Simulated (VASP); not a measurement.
# HfO₂, band structure: which settings are enough?

HfO₂, Fm-3m (no. 225), 3 atoms in the cell. PBEsol; PAW potentials Hf_pv, O (PBE set). VASP 6.6.1.

Wanted: band energies at the path's corners within 0.02 eV; smallest gap over path and mesh within 0.01 eV.

What the run is for: bands; Route: KPOINTS_OPT.

Caution: the series after EDIFF ran at its loose choice, so their scatter is partly unfinished convergence.

Band energies at the path's corners: the two highest filled and two next bands alone, counted from the valence top.

POSCAR:
```
HfO2
1.0
    0.0000000000      2.5575000000      2.5575000000
    2.5575000000      0.0000000000      2.5575000000
    2.5575000000      2.5575000000      0.0000000000
Hf O
1 2
Direct
    0.0000000000      0.0000000000      0.0000000000
    0.7500000000      0.7500000000      0.7500000000
    0.2500000000      0.2500000000      0.2500000000
```

The series start from Plane-wave cutoff (eV): 460; k-point mesh: 6 × 6 × 6; Electronic threshold (eV): 1e-6; Precision mode (PREC): Accurate; Bands in all (NBANDS): 24; Aspherical gradient terms in the spheres (LASPH): yes; Highest l that the mixer handles (LMAXMIX): 4. Each series keeps the choices made before it, and each single choice may use up half of a tolerance.

## Plane-wave cutoff (eV)

| Plane-wave cutoff (eV) | Band energies at the path's corners, largest deviation (eV) | Smallest gap over path and mesh (eV) | Time (s) |
|---|---|---|---|
| 320 | 0.103 | 3.692 | 10 |
| 400 | 0.011 | 3.602 | 12 |
| 460 | 0.001 | 3.605 | 23 |
| 520 | 0.002 | 3.603 | 23 |
| 640 (reference) | 0.000 | 3.605 | 33 |

Chosen: 460, the loosest value from which every tighter one stays within half of the tolerance.

## k-point mesh

| k-point mesh | Band energies at the path's corners, largest deviation (eV) | Smallest gap over path and mesh (eV) | Time (s) |
|---|---|---|---|
| 3 × 3 × 3 | 0.005 | 3.602 | 20 |
| 4 × 4 × 4 | 0.001 | 3.604 | 24 |
| 5 × 5 × 5 | 0.000 | 3.605 | 21 |
| 6 × 6 × 6 | 0.000 | 3.605 | 23 |
| 8 × 8 × 8 | 0.000 | 3.605 | 26 |
| 9 × 9 × 9 (reference) | 0.000 | 3.605 | 29 |

Chosen: 3 × 3 × 3.

## Electronic threshold (eV)

| Electronic threshold (eV) | Band energies at the path's corners, largest deviation (eV) | Smallest gap over path and mesh (eV) |
|---|---|---|
| 0.001 | 0.002 | 3.602 |
| 0.0001 | 0.000 | 3.602 |
| 1e-5 | 0.000 | 3.602 |
| 1e-6 | 0.000 | 3.602 |
| 1e-7 (reference) | 0.000 | 3.602 |

Chosen: 0.001.

## Precision mode (PREC)

| Precision mode (PREC) | Band energies at the path's corners, largest deviation (eV) | Smallest gap over path and mesh (eV) | Time (s) |
|---|---|---|---|
| SingleN | 0.001 | 3.603 | 4.6 |
| Normal | 0.000 | 3.602 | 4.5 |
| Accurate (reference) | 0.000 | 3.602 | 8.7 |

Chosen: SingleN.

## Bands in all (NBANDS)

| Bands in all (NBANDS) | Band energies at the path's corners, largest deviation (eV) | Smallest gap over path and mesh (eV) | Time (s) |
|---|---|---|---|
| 13 | 0.006 | 3.606 | 3.4 |
| 14 | 0.002 | 3.603 | 4.7 |
| 15 | 0.002 | 3.604 | 3.8 |
| 17 | 0.002 | 3.603 | 4.0 |
| 24 | 0.001 | 3.603 | 4.6 |
| 34 (reference) | 0.000 | 3.602 | 5.9 |

Chosen: 13.

## Aspherical gradient terms in the spheres (LASPH)

| Aspherical gradient terms in the spheres (LASPH) | Band energies at the path's corners, largest deviation (eV) | Smallest gap over path and mesh (eV) | Time (s) |
|---|---|---|---|
| no | 0.006 | 3.603 | 2.9 |
| yes (reference) | 0.000 | 3.606 | 3.4 |

Chosen: no.

## Highest l that the mixer handles (LMAXMIX)

| Highest l that the mixer handles (LMAXMIX) | Band energies at the path's corners, largest deviation (eV) | Smallest gap over path and mesh (eV) | Time (s) |
|---|---|---|---|
| 2 | 0.000 | 3.603 | 2.7 |
| 4 | 0.000 | 3.603 | 2.9 |
| 6 (reference) | 0.000 | 3.603 | 2.8 |

Chosen: 2.

## All choices together

| Input | Band energies at the path's corners, largest deviation (eV) | Smallest gap over path and mesh (eV) |
|---|---|---|
| the program's defaults (naive) | 0.010 | 3.599 |
| chosen settings | 0.004 | 3.603 |
| reference settings throughout | 0.000 | 3.605 |

The tolerance is met.

## The input

INCAR:
```
SYSTEM = HfO2
GGA      = PS             ! functional
ISMEAR   = 0              ! smearing method
SIGMA    = 0.03           ! smearing width, eV
LWAVE    = .False.        ! write WAVECAR
LCHARG   = .False.        ! write CHGCAR
NBANDS   = 13             ! bands
PREC     = SingleN        ! precision mode
LASPH    = .False.        ! aspherical terms in the spheres
LREAL    = .False.        ! projectors in reciprocal space
ALGO     = Normal         ! electronic algorithm
EDIFF    = 0.001          ! SCF threshold, eV
NELM     = 120            ! most SCF steps
GGA_COMPAT= .False.      
ENCUT    = 460            ! plane-wave cutoff, eV
EFERMI   = MIDGAP       
LMAXMIX  = 2              ! l up to which the mixer works
```

KPOINTS:
```
Automatic mesh
0
Gamma
  3 3 3
  0 0 0
```

KPOINTS_OPT:
```
path GXWKGLUWLK,UX
5
line-mode
reciprocal
 0.0000000000  0.0000000000  0.0000000000  G
 0.5000000000  0.0000000000  0.5000000000  X

 0.5000000000  0.0000000000  0.5000000000  X
 0.5000000000  0.2500000000  0.7500000000  W

 0.5000000000  0.2500000000  0.7500000000  W
 0.3750000000  0.3750000000  0.7500000000  K

 0.3750000000  0.3750000000  0.7500000000  K
 0.0000000000  0.0000000000  0.0000000000  G

 0.0000000000  0.0000000000  0.0000000000  G
 0.5000000000  0.5000000000  0.5000000000  L

 0.5000000000  0.5000000000  0.5000000000  L
 0.6250000000  0.2500000000  0.6250000000  U

 0.6250000000  0.2500000000  0.6250000000  U
 0.5000000000  0.2500000000  0.7500000000  W

 0.5000000000  0.2500000000  0.7500000000  W
 0.5000000000  0.5000000000  0.5000000000  L

 0.5000000000  0.5000000000  0.5000000000  L
 0.3750000000  0.3750000000  0.7500000000  K

 0.6250000000  0.2500000000  0.6250000000  U
 0.5000000000  0.0000000000  0.5000000000  X
```

Commands:
```
cat potpaw_PBE.64/Hf_pv/POTCAR potpaw_PBE.64/O/POTCAR > POTCAR
mpirun -np 1 vasp_std > vasp.out
```

The naive input happens to agree within the tolerance here, in 8.4 s.

Limits: PBEsol gaps are mostly well below measured ones; spin-orbit coupling is off, though it shifts bands of the heavy elements by a tenth of an eV or more; 5 points a segment give these numbers, but are too few to draw the bands.

The chosen input took VASP 6.6.1 2.7 s on 1 core (Intel Xeon 6975P-C (Granite Rapids)), a shared host.

## An input that fails: too few electronic steps

It ends without the result that was asked for.

Changes against the starting input:
```
- NELM = 120
+ NELM = 4
```
